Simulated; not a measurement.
Rocksalt CsBr (r2SCAN geometry), in the program:

```
Cs Br
1.0
     0.00000    3.65696    3.65696
     3.65696    0.00000    3.65696
     3.65696    3.65696    0.00000
Cs Br
1 1
Direct
  0.00000 0.00000 0.00000
  0.50000 0.50000 0.50000
```

G0W0@r2SCAN with 536 empty bands, a screening cutoff of 180 eV and a 4×4×4 mesh (PAW, contour deformation) gives 7.052 eV over the mesh points, from an r2SCAN gap of 4.908 eV; it sums over 544 bands with 537 plane waves in the screening and a wave cutoff of 500 eV. G0W0 here is at a finite number of bands, screening cutoff and k mesh, not at the basis limit. (Calculated; spin-unpolarised; the phase may be known or hypothetical.)

Task: Estimate the gap with empty bands 222, screening cutoff 100 eV.

Result: 6.885 eV (-0.167 eV), from a Kohn-Sham gap of 4.908 eV.

Task: Another run gave a Kohn-Sham gap of 4.908 eV and a G0W0 gap of 7.107 eV, summing over 1048 bands with 941 plane waves in the screening and a wave cutoff of 500 eV. What was changed?

Result: Empty bands 1040, screening cutoff 260 eV. The counts of bands and plane waves show it.

Task: Another run gave a Kohn-Sham gap of 4.907 eV and a G0W0 gap of 6.986 eV, summing over 544 bands with 537 plane waves in the screening and a wave cutoff of 600 eV. What was changed?

Result: Potentials of the kind norm-conserving. The wave cutoff gives it away.

Task: Estimate the gap with starting point HSE06.

Result: 7.313 eV (+0.261 eV), from a Kohn-Sham gap of 5.467 eV.

The runs are scalar-relativistic, without spin-orbit coupling.

Cost: 5 timed runs behind this (inputs of 2 atoms) took 30 to 51 s of wall time each (median 42 s), on one NVIDIA H100 GPU, with 2 threads of AMD EPYC 7R13 (Zen 3). The hosts were shared, and the program was a development build.
